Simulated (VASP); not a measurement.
A run of VASP 6.6.1:

INCAR

```
PREC = Accurate
ENCUT = 600
EDIFF = 1E-6
ISMEAR = 0
SIGMA = 0.03
LREAL = False
LASPH = True
NELM = 150
ALGO = Normal
ISIF = 3
LWAVE = False
LCHARG = False
ISPIN = 2
MAGMOM = 1 1 1 1 1 1 1 1 0 0 0 0 0 0 0 0
LORBIT = 11
LMAXMIX = 4
GGA = PE
IBRION = 2
NSW = 90
EDIFFG = -0.01
AMIX = 0.2
BMIX = 1E-4
AMIX_MAG = 0.8
BMIX_MAG = 1E-4
LUSENCCL = False
```

Contents of KPOINTS:

```
regular mesh
0
Gamma
  4 4 4
```

Contents of POSCAR:

```
Cu2IBr
1.0
    0.0000000000      5.9185818800     -5.9185818800
    5.9185818800      5.9185818800      0.0000000000
    5.9185818800      0.0000000000     -5.9185818800
Cu Br I
8 4 4
Direct
    0.3750000000      0.3750000000      0.3750000000
    0.3750000000      0.8750000000      0.3750000000
    0.8750000000      0.3750000000      0.3750000000
    0.8750000000      0.8750000000      0.3750000000
    0.3750000000      0.3750000000      0.8750000000
    0.3750000000      0.8750000000      0.8750000000
    0.8750000000      0.3750000000      0.8750000000
    0.8750000000      0.8750000000      0.8750000000
    0.5000000000      0.0000000000      0.5000000000
    0.5000000000      0.5000000000      0.5000000000
    0.0000000000      0.0000000000      0.5000000000
    0.5000000000      0.5000000000      0.0000000000
    0.0000000000      0.5000000000      0.5000000000
    0.5000000000      0.0000000000      0.0000000000
    0.0000000000      0.0000000000      0.0000000000
    0.0000000000      0.5000000000      0.0000000000
```

Potentials or basis: VASP PAW PBE potentials, release 64 (Cu, Br, I).

The run is started by

```console
$ cat potpaw_PBE.64/Cu/POTCAR potpaw_PBE.64/Br/POTCAR potpaw_PBE.64/I/POTCAR > POTCAR
$ mpirun -np 1 vasp_std > vasp.out
```

Hardware: 1 × NVIDIA H100 80GB with 1 thread of AMD EPYC 7R13 Processor (Zen 3), on a shared host.

Problem. Estimate the wall time of this run.

Solution. Run time: 94 min on 1 × NVIDIA H100 80GB with 1 thread of AMD EPYC 7R13 Processor (Zen 3) (shared host), peak memory 2.4 GiB. Counts: scf iterations 131, k points 18, ion steps 14.
